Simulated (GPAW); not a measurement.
# TiSe (Pm-3m) in GPAW: single point with PBE

Aim: the single point of TiSe with PBE.

Program: GPAW 26.7.0. These are calculated values, not measurements. Logs are shortened: lines on timing, memory, paths and dates and some standing lists are left out, and cuts for length are marked. The log counts tension as positive stress, the text compression.

## 1. The crystal as given

It takes space group Pm-3m (No. 221, cubic). The conventional cell has a = 3.204 Å, b = 3.204 Å, c = 3.204 Å, α = 90.00°, β = 90.00°, γ = 90.00°. Around Ti (site symmetry m-3m) lie 8 Se at 2.77 Å. Around Se (site symmetry m-3m) lie 8 Ti at 2.77 Å.

The cell was built by a generator and needn't be a form met in nature.

## 2. Single point, PBE

run.py reads:

```python
from ase.io import read
from gpaw import PW
from gpaw.dft import DFT

atoms = read('TiSe.cif')

dft = DFT(atoms,
          mode=PW(600),
          xc='PBE',
          kpts={'size': (8, 8, 8), 'gamma': True},
          occupations={'name': 'fermi-dirac', 'width': 0.05},
          nbands=19,
          convergence={'density': 1e-05, 'energy': 1e-05},
          maxiter=150,
          txt='gpaw.txt')
print(f'Energy: {dft.calculate_energy():.6f} eV')
print('Forces (eV/A):')
print(dft.calculate_forces().round(4))
print('Stress (eV/A^3):', dft.calculate_stress().round(6))
dft.write_gpw_file('gs.gpw')
```

TiSe.cif reads:

```cif
data_TiSe
_cell_length_a 3.20359000
_cell_length_b 3.20359000
_cell_length_c 3.20359000
_cell_angle_alpha 90.00000000
_cell_angle_beta 90.00000000
_cell_angle_gamma 90.00000000
_space_group_name_H-M_alt 'P1'
_space_group_name_Hall 'P 1'
_space_group_IT_number 1
loop_
_space_group_symop_operation_xyz
'x,y,z'
loop_
_atom_site_label
_atom_site_type_symbol
_atom_site_symmetry_multiplicity
_atom_site_Wyckoff_symbol
_atom_site_fract_x
_atom_site_fract_y
_atom_site_fract_z
_atom_site_occupancy
Ti1 Ti 1 a 0.0000000000 0.0000000000 0.0000000000 1
Se1 Se 1 a 0.5000000000 0.5000000000 0.5000000000 1
```

Potentials or basis: GPAW PAW data sets (gpaw-data 1.2.1), pw.

Started as:

```sh
OMP_NUM_THREADS=1 python run.py
```

gpaw.txt:

```text
Diagonalizing LCAO Hamiltonian
Converting LCAO to pw mode
   .-------.
  /|       |
 * |       |
 | |  Se   |
 | .-------.
 |/       /
 Ti------*

Atoms  # Å, Bohr magnetons
|   | symbol |        x |        y |        z |    initial magnetic moments |
|---|--------|----------|----------|----------|-----------------------------|
| 0 |     Ti | 0.000000 | 0.000000 | 0.000000 | ( 0.0000,  0.0000,  0.0000) |
| 1 |     Se | 1.601795 | 1.601795 | 1.601795 | ( 0.0000,  0.0000,  0.0000) |

Unit cell  # Å
| periodic |        x |        y |        z |  lengths |    angles |
|----------|----------|----------|----------|----------|-----------|
|      yes | 3.203590 | 0.000000 | 0.000000 | 3.203590 | 90.000000 |
|      yes | 0.000000 | 3.203590 | 0.000000 | 3.203590 | 90.000000 |
|      yes | 0.000000 | 0.000000 | 3.203590 | 3.203590 | 90.000000 |

Number of symmetries: 48
Symmetry operations  # r_c * U_cc + t_c -> r_c
|    | kind |            matrix            |
|----|------|------------------------------|
|  0 |  E   |  1, 0, 0,  0, 1, 0,  0, 0, 1 |
|  1 |  σ   |  1, 0, 0,  0, 1, 0,  0, 0,-1 |
|  2 |  σ   |  1, 0, 0,  0, 0, 1,  0, 1, 0 |
|  3 |  C4  |  1, 0, 0,  0, 0, 1,  0,-1, 0 |
|  4 |  C4  |  1, 0, 0,  0, 0,-1,  0, 1, 0 |
|  5 |  σ   |  1, 0, 0,  0, 0,-1,  0,-1, 0 |
|  6 |  σ   |  1, 0, 0,  0,-1, 0,  0, 0, 1 |
|  7 |  C2  |  1, 0, 0,  0,-1, 0,  0, 0,-1 |
|  8 |  σ   |  0, 1, 0,  1, 0, 0,  0, 0, 1 |
|  9 |  C2  |  0, 1, 0,  1, 0, 0,  0, 0,-1 |
| 10 |  C3  |  0, 1, 0,  0, 0, 1,  1, 0, 0 |
| 11 |  S6  |  0, 1, 0,  0, 0, 1, -1, 0, 0 |
| 12 |  S6  |  0, 1, 0,  0, 0,-1,  1, 0, 0 |
| 13 |  C3  |  0, 1, 0,  0, 0,-1, -1, 0, 0 |
| 14 |  C4  |  0, 1, 0, -1, 0, 0,  0, 0, 1 |
| 15 |  S4  |  0, 1, 0, -1, 0, 0,  0, 0,-1 |
| 16 |  C3  |  0, 0, 1,  1, 0, 0,  0, 1, 0 |
| 17 |  S6  |  0, 0, 1,  1, 0, 0,  0,-1, 0 |
| 18 |  σ   |  0, 0, 1,  0, 1, 0,  1, 0, 0 |
| 19 |  C4  |  0, 0, 1,  0, 1, 0, -1, 0, 0 |
| 20 |  C2  |  0, 0, 1,  0,-1, 0,  1, 0, 0 |
| 21 |  S4  |  0, 0, 1,  0,-1, 0, -1, 0, 0 |
| 22 |  S6  |  0, 0, 1, -1, 0, 0,  0, 1, 0 |
| 23 |  C3  |  0, 0, 1, -1, 0, 0,  0,-1, 0 |
| 24 |  S6  |  0, 0,-1,  1, 0, 0,  0, 1, 0 |
| 25 |  C3  |  0, 0,-1,  1, 0, 0,  0,-1, 0 |
| 26 |  C4  |  0, 0,-1,  0, 1, 0,  1, 0, 0 |
| 27 |  σ   |  0, 0,-1,  0, 1, 0, -1, 0, 0 |
| 28 |  S4  |  0, 0,-1,  0,-1, 0,  1, 0, 0 |
| 29 |  C2  |  0, 0,-1,  0,-1, 0, -1, 0, 0 |
| 30 |  C3  |  0, 0,-1, -1, 0, 0,  0, 1, 0 |
| 31 |  S6  |  0, 0,-1, -1, 0, 0,  0,-1, 0 |
| 32 |  C4  |  0,-1, 0,  1, 0, 0,  0, 0, 1 |
| 33 |  S4  |  0,-1, 0,  1, 0, 0,  0, 0,-1 |
| 34 |  S6  |  0,-1, 0,  0, 0, 1,  1, 0, 0 |
| 35 |  C3  |  0,-1, 0,  0, 0, 1, -1, 0, 0 |
| 36 |  C3  |  0,-1, 0,  0, 0,-1,  1, 0, 0 |
| 37 |  S6  |  0,-1, 0,  0, 0,-1, -1, 0, 0 |
| 38 |  σ   |  0,-1, 0, -1, 0, 0,  0, 0, 1 |
| 39 |  C2  |  0,-1, 0, -1, 0, 0,  0, 0,-1 |
| 40 |  σ   | -1, 0, 0,  0, 1, 0,  0, 0, 1 |
| 41 |  C2  | -1, 0, 0,  0, 1, 0,  0, 0,-1 |
| 42 |  C2  | -1, 0, 0,  0, 0, 1,  0, 1, 0 |
| 43 |  S4  | -1, 0, 0,  0, 0, 1,  0,-1, 0 |
| 44 |  S4  | -1, 0, 0,  0, 0,-1,  0, 1, 0 |
| 45 |  C2  | -1, 0, 0,  0, 0,-1,  0,-1, 0 |
| 46 |  C2  | -1, 0, 0,  0,-1, 0,  0, 0, 1 |
| 47 |  i   | -1, 0, 0,  0,-1, 0,  0, 0,-1 |

BZ-sampling:
  Number of BZ points: 512
  Number of IBZ points: 35

  Monkhorst-Pack size: [8, 8, 8]
  Monkhorst-Pack shift: [0.0625, 0.0625, 0.0625]

K-points  # in reciprocal-cell coordinates
|     |                                coordinates |     weight |
|-----|--------------------------------------------|------------|
|   0 | (  0.00000000,   0.00000000,   0.00000000) | 0.00195312 |
|   1 | (  0.12500000,   0.00000000,   0.00000000) | 0.01171875 |
|   2 | (  0.12500000,   0.12500000,   0.00000000) | 0.02343750 |
|   3 | (  0.12500000,   0.12500000,   0.12500000) | 0.01562500 |
|   4 | (  0.25000000,   0.00000000,   0.00000000) | 0.01171875 |
|   5 | (  0.25000000,   0.12500000,   0.00000000) | 0.04687500 |
|   6 | (  0.25000000,   0.12500000,   0.12500000) | 0.04687500 |
|   7 | (  0.25000000,   0.25000000,   0.00000000) | 0.02343750 |
|   8 | (  0.25000000,   0.25000000,   0.12500000) | 0.04687500 |
|   9 | (  0.25000000,   0.25000000,   0.25000000) | 0.01562500 |
| ... |                                            |            |
|  34 | (  0.50000000,   0.50000000,   0.50000000) | 0.00195312 |

Plane wave coefficients: 1110
Cutoff: 600.0 eV

Spin-components: 1 (collinear spins)
Bands:           19
Projectors:      11
Spin-degeneracy: 2
Datatype:        complex128

Parallelization:
  kpt:    1
  domain: 1
  band:   1

Density:
  Valence electrons: 18.0
  Components: 1
  Grid points: [20 20 20]
  Charge: 0.0  # |e|

Potential:
  Grid points: [20 20 20]

species:
  Ti:
    name:    Titanium
    Z:       22.0
    valence: 12
    core:    10
    charge:  0.0  # [|e|]
    compensation charges:
      type: gauss
      rc: 0.38  # [Å]
      lmax: 2
    cutoffs:
      filter: 2.23  # [Å]
      core: 1.02  # [Å]
    projectors
    | kind |    occ | energy [eV] | rcut [Å] |
    |------|--------|-------------|----------|
    |   3s |  2.000 |     -62.623 |    1.270 |
    |   4s |  2.000 |      -4.466 |    1.270 |
    |   3p |  6.000 |     -38.862 |    1.058 |
    |   4p |  0.000 |      -1.466 |    1.058 |
    |   3d |  2.000 |      -4.258 |    1.058 |
    |    d |        |      22.953 |    1.058 |

    Using partial waves for Ti as LCAO basis

  Se:
    name:    Selenium
    Z:       34.0
    valence: 6
    core:    28
    charge:  0.0  # [|e|]
    compensation charges:
      type: gauss
      rc: 0.27  # [Å]
      lmax: 2
    cutoffs:
      filter: 1.77  # [Å]
      core: 2.67  # [Å]
    projectors
    | kind |    occ | energy [eV] | rcut [Å] |
    |------|--------|-------------|----------|
    |   4s |  2.000 |     -17.277 |    0.847 |
    |   4p |  4.000 |      -6.512 |    1.005 |
    |    s |        |       9.935 |    0.847 |
    |    p |        |      20.699 |    1.005 |
    |    d |        |       0.000 |    0.847 |

    Using partial waves for Se as LCAO basis

Reference energy: -89327.546412  # eV

eigensolver:
  PPCG
  Converge bands: occupied
  niter=2

density mixing:
  MSR1-Mixer
  Pratt-step length: 0.05
  Maximum mixing coefficient: 0.75
  Old densities: 10
  SVD Regularization: 0.005
  Good broyden scale: 1.0
  Trust region scale: 1.0
  Backstep threshold: 4.0
  History deletion threshold: 6.0
  Fourier metric: weight=20.0, sigma=0.015

occupation numbers:
  Fermi-Dirac:
    width: 0.0500  # eV

poisson solver:
  ecut: 4800.0  # eV

xc functional:
  name: PBE with 2 nearest neighbor stencil

convergence criteria:
- Maximum integral of absolute [dens]ity change: 1e-05 electrons / valence electron
- Maximum [total energy] change in last 3 cyles: 1e-05 eV / valence electron
- Maximum integral of absolute [eigenst]ate change: 4e-08 eV^2 / valence electron
maximum number of iterations: 150

SCF iterations
|iter     | |      energy | eigst |  dens |
|---------|-|-------------|-------|-------|
|iter:   1| |  -11.878480 | +0.17 |       |
|iter:   2| |  -11.870622 | -2.77 | -1.44 |
|iter:   3| |  -11.853115 | -2.41 | -1.48 |
|iter:   4| |  -11.859208 | -3.16 | -1.89 |
|iter:   5| |  -11.860314 | -3.96 | -2.38 |
|iter:   6| |  -11.860252 | -5.54 | -3.24 |
|iter:   7| |  -11.860254c| -7.41c| -3.94 |
|iter:   8| |  -11.860254c| -7.70c| -4.23 |
|iter:   9| |  -11.860254c| -9.27c| -5.70c|
SCF steps: 9
Energy contributions relative to reference atoms: (reference = -89327.546412)

Energy contributions:
  Kinetic:          14.351590
  Coulomb:         -12.510555
  Zero:             -0.063010
  External:          0.000000
  Xc:              -13.635063
  Entropy:          -0.006432
  Spinorbit:         0.000000
  ----------------------------
  Free energy:     -11.863470
  Extrapolated:    -11.860254

Forces  # eV/Ang
|        x |        y |        z |
|----------|----------|----------|
| -0.00000 | -0.00000 | -0.00000 |  # Ti   0
|  0.00000 | -0.00000 |  0.00000 |  # Se   1

Stress tensor  # eV/Ang^3
|        x |        y |        z |
|----------|----------|----------|
| 0.001306 | 0.000000 | 0.000000 |
| 0.000000 | 0.001306 | 0.000000 |
| 0.000000 | 0.000000 | 0.001306 |

Writing to gs.gpw (mode='')

  __  _  _
 | _ |_)|_||  |
 |__||  | ||/\| - 26.7.0

Input parameters:
  mode=PW(ecut=600.0),
  convergence={'density': 1e-05, 'energy': 1e-05},
  kpts=MonkhorstPack(size=(8, 8, 8), gamma=True),
  maxiter=150,
  nbands=19,
  occupations=Occupations(name='fermi-dirac', width=0.05),
  xc=XC(name='PBE')
# Writing to gs.gpw (mode='')
```

Run time: 9.9 s. Hardware: 1 thread of Arm Neoverse V2, shared host; peak memory 0.15 GiB.

What came out:

```yaml
Free_energy: -11.8635 eV
Pressure: -0.2 GPa
Band_gap_on_the_k_mesh: none (metal or under the smearing width)
```

## 3. For comparison

An earlier run on the cell as given: functional PBE; potentials or basis GPAW PAW data sets (gpaw-data 1.2.1); cutoff 600 eV; basis pw; k mesh 8 × 8 × 8; occupations fermi-dirac, width 0.05 eV; no spin polarisation.

- Pressure: -0.2 GPa
- Band gap on the k mesh: none (metal or under the smearing width)
